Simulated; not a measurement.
Input

```yaml
crystal:
  lattice:
    - [0.0, 4.864044948, 4.864044948]
    - [4.864044948, 0.0, 4.864044948]
    - [4.864044948, 4.864044948, 0.0]
  atoms:
    - { symbol: Sr, position: [0.125, 0.125, 0.125] }
    - { symbol: Sr, position: [0.875, 0.875, 0.875] }
hamiltonian:
  xc: rpbe
  pseudopotentials:
    kind: paw
    paw:
      Sr: "pseudopotentials/Sr.paw"
basis:
  ecutwfc: 420
  fft_grid_basis: typed
kpoints:
  mp_grid: { grid: [6, 6, 6], shift: [0, 0, 0] }
magnetization:
  spin_polarized: false
scf:
  occupations: { method: fermi_dirac, width: 0.1 }
  lower_state_search: "off"
output:
  stress: true
```

and its output:

```
Engine: dft, aarch64-unknown-linux-gnu
Pseudopotentials: kind: paw
Pseudopotential: Sr, paw, valence charge 10, recommended cutoff 420 eV (normal) 
Functional definition: RPBE
  parameter kappa = 0.804
  parameter beta = 0.06672455060314922
  exchange = rpbe_x(kappa = kappa, mu = beta*pi^2/3)
  correlation = pbe_c(beta = beta)
Crystal: 2 atoms, lattice volume = 230.156 Å³
Basis set: ecut = 420 eV, 4573 PW (Γ)
Bands: 14, of which v1, the nominal top of the filled ones, is band 10 counted from 1 (9 counted from 0)
Symmetry: 48 space group operations
Space group: Fd-3m (ITA 227), of the structure as read, at distance tolerance 6.1e-5 Å
k-points: 16 of 216
Non-local potential: Sr, projectors of the file, l = 0: 3, l = 1: 2, l = 2: 2
PAW form: soft (Blöchl's): semilocal exchange-correlation on the pseudo side does not see the compensation charge
PAW frozen core: Sr, regenerated for the run's functional, and the local potential with it (the file was generated under x = pbe(κ = 0.804, μ = 0.2195149727645171), c = pbe(β = 0.06672455060314922))
PAW one-centre angular grid: Sr, 110 points (default); XC on 64 Gauss nodes
Initial density: superposition of atomic densities (neutral atoms: chi_scale 0, normalization atom), corrected by the library's trained network
Initial wavefunctions: pseudopotential atomic-orbital guess
Functional: x = rpbe, c = pbe(β = 0.06672455060314922)
SCF iter   1: F=—  HF=-7100.292727 eV  |F-HF|=—  |Δ(HF+E_count)|=         —  Δρ=1.41e-3  dr2=1.39e-2  ethr=1.77e-3  ⟨swp⟩=11.6  Hψ=3901  notcnv=0
automatic band count: the SCF goes on with 18 bands, as 14 were too few: the levels above may hold too much charge
SCF iter   2: F=—  HF=-7100.300225 eV  |F-HF|=—  |Δ(HF+E_count)|=   7.50e-3  Δρ=5.75e-4  dr2=4.12e-3  ethr=6.94e-5  ⟨swp⟩=2.4  Hψ=532  notcnv=0
SCF iter   3: F=—  HF=-7100.302127 eV  |F-HF|=—  |Δ(HF+E_count)|=   1.90e-3  Δρ=2.05e-4  dr2=2.83e-4  ethr=2.06e-5  ⟨swp⟩=2.0  Hψ=327  notcnv=0
SCF iter   4: F=—  HF=-7100.302506 eV  |F-HF|=—  |Δ(HF+E_count)|=   3.79e-4  Δρ=7.38e-5  dr2=2.15e-5  ethr=1.41e-6  ⟨swp⟩=3.1  Hψ=589  notcnv=0
SCF iter   5: F=—  HF=-7100.302539 eV  |F-HF|=—  |Δ(HF+E_count)|=   3.31e-5  Δρ=2.10e-5  dr2=1.46e-6  ethr=1.07e-7  ⟨swp⟩=3.2  Hψ=530  notcnv=0
SCF iter   6: F=-7100.302548 eV  HF=-7100.302548 eV  |F-HF|=1.16e-7  |Δ(HF+E_count)|=   8.73e-6  Δρ=3.87e-6  dr2=3.43e-8  ethr=5.00e-10  ⟨swp⟩=3.5  Hψ=1307  notcnv=0
SCF 1 converged in 6 iterations: F = -7100.302548 eV  dr2 = 3.43e-8
SCF converged after 6 iterations
Free energy (F): -7100.302548 eV
Harris-Foulkes:  -7100.302548 eV  (|F-HF|=1.16e-7)
Internal energy: -7100.194104 eV  (E = F + TS)
E sigma→0 (E₀):  -7100.248326 eV
Entropy (-TS):   -0.108444 eV (-54.222 meV/atom)
Fermi energy:    1.383810 eV
--- Per-component energies (eV) ---
  E_band       = -363.529176
  E_kinetic    = 477.577585
  E_local      = -2034.641616  (includes V_loc(G=0)·N_el)
  E_nonlocal   = 405.203327
  E_hartree    = 591.316602
  E_xc         = -340.309430
  E_vxc        = -314.114402  (∫ρ·V_xc dr)
  E_paw        = -5401.845942  (= ΣΔE_a)
  E_vpaw       = -80.189404  (= ΣTr[D̂ρ^β])
  E_aug_tail   = -0.000002  (compensation charges beyond the density's cutoff)
  E_ewald      = -797.360869
  E_core_change = -0.133759  (= ΣΔE_core)
  E_smearing   = -0.108444  (= −TS)
  E_closure    = -0.000000  (closes the sum)
  Σ components = -7100.302548   (vs F -7100.302548, Δ=0.00e0)
--- Stress (GPa, compression-positive) ---
        0.118595       0.000000       0.000000
        0.000000       0.118595      -0.000000
       -0.000000      -0.000000       0.118595
  P = ⅓ Tr σ = 0.1186 GPa (1.186 kbar)
```

Command:

```sh
dft run input.yaml --threads 2 --pin off --max-ram 5120MiB --backend cpu --events-out ev --progress --plain --runs-dir out
```

On 2 threads of Arm Neoverse V2 (shared host) this took about 1.5 s of wall time and 2.8 s of CPU time.
